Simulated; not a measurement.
Tubes are rolled from the relaxed SiGe monolayer (P3m1, bond 2.35 Å, gap on the mesh 0.00 eV), with Si inside where it is buckled; atoms and period are relaxed, and energies count from the flat sheet.

The calculation used DFT PBE, scalar-relativistic, plane waves, PAW.

Cutoff 420 eV, Gaussian smearing of 0.05 eV, energies at zero smearing, symmetry of each start kept, no spin polarisation.

Question: Order these by excess energy, lowest first.
A. (5,0)
B. (5,5)

Answer: A (-50.9 meV/atom), B (27.5 meV/atom).

```tsv
start	atoms	k mesh	excess energy (meV/atom)	period (Å)	mean diameter (Å)	gap on the mesh (eV)	highest filled level or Fermi level under vacuum (eV)
(5,0)	20	1×1×11	-50.9	7.207	5.36	0.28	-
(5,5)	20	1×1×19	27.5	3.923	10.92	0.52	4.71
```

An odd mesh misses points on the zone edge, so a gap read on it can be too wide.

Cost: 2 runs of about 56 core-minutes in all, on Intel Xeon Platinum 8259CL (Skylake/Cascade Lake) (shared hosts).